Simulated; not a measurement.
AuCu3-type HfIr3

Level of theory: DFT, PBE, scalar-relativistic, no spin polarisation; plane waves to 420 eV with PAW datasets, Γ-centred 6×6×3 mesh, 0.05 eV Gaussian smearing; PAW files: the program's generated set soft_2.

```xyz
8
Lattice="3.9682 0.0000 0.0000 0.0000 3.9682 0.0000 0.0000 0.0000 7.9364" Properties=species:S:1:pos:R:3 pbc="T T T"
Hf    0.0000    0.0000    0.0000
Ir    0.0000    1.9841    1.9841
Ir    1.9841    1.9841    0.0000
Ir    1.9841    0.0000    1.9841
Hf    0.0000    0.0000    3.9682
Ir    0.0000    1.9841    5.9523
Ir    1.9841    1.9841    3.9682
Ir    1.9841    0.0000    5.9523
```

The compound is reported in the structure type of the start.

The cell above (space group Pm-3m at a tolerance of 0.05 Å) comes from a relaxation within its symmetry on a finer mesh. All atoms were then moved at random (spread 0.15 Å) and the cell was relaxed without symmetry.

Task: Is the structure a local minimum under this test?

Result: It returns: the energy ends within 0.1 meV/atom of the undisturbed cell and space group Pm-3m is found again (tolerance 0.05 Å). The test covers only distortions that fit this cell.

```json
{"step (a selection, trial steps included)": "1", "E − E(end) (meV/atom)": "240.1"}
{"step (a selection, trial steps included)": "2", "E − E(end) (meV/atom)": "15.8"}
{"step (a selection, trial steps included)": "3", "E − E(end) (meV/atom)": "0.1"}
{"step (a selection, trial steps included)": "4", "E − E(end) (meV/atom)": "0.0"}
{"step (a selection, trial steps included)": "5", "E − E(end) (meV/atom)": "0.0"}
```

No spin–orbit coupling, a notable omission for heavy elements. The k-mesh is coarse, so small energy differences aren't converged.

Wall times with 8 atoms in the input, where recorded: PBE single point, 5.4 s; PBE cell relaxation, 3.2 min. They ran on 2 threads of Arm Neoverse V2. Launch command: `dft run input.yaml --threads 2 --pin off --max-ram 2662MiB --backend cpu --events-out ev --progress --plain --runs-dir out`. This isn't a like-for-like benchmark. The hosts were shared, and the program was a development build.
